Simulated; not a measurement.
**Polymorphs of Hg3BiO3**

Theory: DFT PBE, scalar-relativistic, plane waves, PAW. All cells share a 420 eV cutoff and Γ-centred k meshes spaced at most about 0.3 Å⁻¹ (about 0.25 or finer for metals, 2π included). No spin polarisation.

Energies over the elements count from the elements' standard structures at the same level (O₂ as a molecule), with no fitted energy shifts. The references include crystalline Hg.

Temperature and zero-point effects are left out. Larger cells and other orderings weren't all tried, so the list isn't exhaustive. These runs have no spin–orbit coupling, which can matter for Bi and Hg. In P4mm, P-62m, Pm-3m an odd number of electrons in the primitive cell allows no gap without spin; a larger cell or a magnetic state could open one.

Invented guesses were relaxed alike, and ends that match in structure were merged. ΔE counts from the first row. Coordination counts O atoms around Bi and Hg (those within 1.25 times the shortest such distance or 1.15 times the sum of covalent radii; the shortest distance is added where it is long for a bond; a slash parts the counts of unlike sites).

```csv
#,reached from,type and space group,atoms,Å³/atom,coordination,ΔE (meV/atom),gap on mesh (eV)
1,random cell,P4mm (No. 99),7,20.6,"Hg 2 from 2.5 Å/4 from 2.4 Å, Bi 5",0,0.00
2,random cell,P-62m (No. 189),7,34.0,"Hg 3/6 from 3.8 Å, Bi 3",189,0.00
3,random cell,Pm-3m (No. 221),7,18.4,"Hg 4 from 2.5 Å, Bi 6 from 2.5 Å",215,0.00
```

The lowest: Space group P4mm (No. 99), tetragonal, a = 4.227 Å, c = 8.078 Å. Hg on a site of symmetry 2mm has 2 O at 2.53 Å; around Hg on a site of symmetry 4mm lie 4 O at 2.41 Å; Bi is surrounded by 5 O at 2.31–2.33 Å; O on a site of symmetry 2mm has 2 Bi at 2.31 Å and 2 Hg at 2.41 Å; around O on a site of symmetry 4mm lie 1 Bi at 2.33 Å and 4 Hg at 2.53 Å. Its energy over the elements is −0.38 eV/atom. It lies below the elements, which doesn't yet make it stable against other compounds or structures. An observed structure of this formula, if there is one, may be missing.

Space group P4mm (No. 99). a = 4.227 Å, b = 4.227 Å, c = 8.078 Å, α = 90.00°, β = 90.00°, γ = 90.00°
| atom | site | symmetry | x | y | z |
| --- | --- | --- | --- | --- | --- |
| Hg | 2c | 2mm. | 0.5000 | 0.0000 | 0.1301 |
| Hg | 1a | 4mm | 0.0000 | 0.0000 | 0.4085 |
| Bi | 1b | 4mm | 0.5000 | 0.5000 | 0.6682 |
| O | 2c | 2mm. | 0.5000 | 0.0000 | 0.5522 |
| O | 1b | 4mm | 0.5000 | 0.5000 | 0.9569 |

The second: Space group P-62m (No. 189), hexagonal, a = 6.639 Å, c = 6.237 Å. Hg on a site of symmetry -6 is surrounded by 3 O at 2.20 Å; Hg on a site of symmetry -62m is surrounded by 2 Bi at 3.12 Å and 6 O at 3.84 Å; Bi is surrounded by 3 O at 2.23 Å and 2 Hg at 3.12 Å; O is surrounded by 2 Hg at 2.20 Å, 1 Bi at 2.23 Å, 6 O at 3.82–3.87 Å and 2 Hg at 3.84 Å. Counting O atoms around Bi and Hg, the first has Hg 2 from 2.5 Å/4 from 2.4 Å, Bi 5 and the second has Hg 3/6 from 3.8 Å, Bi 3. Cells relaxed within their symmetry can be saddle points.

```cif
data_structure
_symmetry_space_group_name_H-M 'P-62m'
_symmetry_Int_Tables_number 189
_cell_length_a 6.6389
_cell_length_b 6.6389
_cell_length_c 6.2373
_cell_angle_alpha 90.000
_cell_angle_beta 90.000
_cell_angle_gamma 120.000
_cell_volume 238.08
loop_
_atom_site_label
_atom_site_type_symbol
_atom_site_symmetry_multiplicity
_atom_site_Wyckoff_symbol
_atom_site_fract_x
_atom_site_fract_y
_atom_site_fract_z
_atom_site_occupancy
Hg1 Hg 2 d 0.33333 0.66667 0.50000 1
Hg2 Hg 1 a 0.00000 0.00000 0.00000 1
Bi1 Bi 1 b 0.00000 0.00000 0.50000 1
O1 O 3 g 0.33626 0.00000 0.50000 1
```

Some types were kept out of the candidates beforehand, so the set may lack a known form.
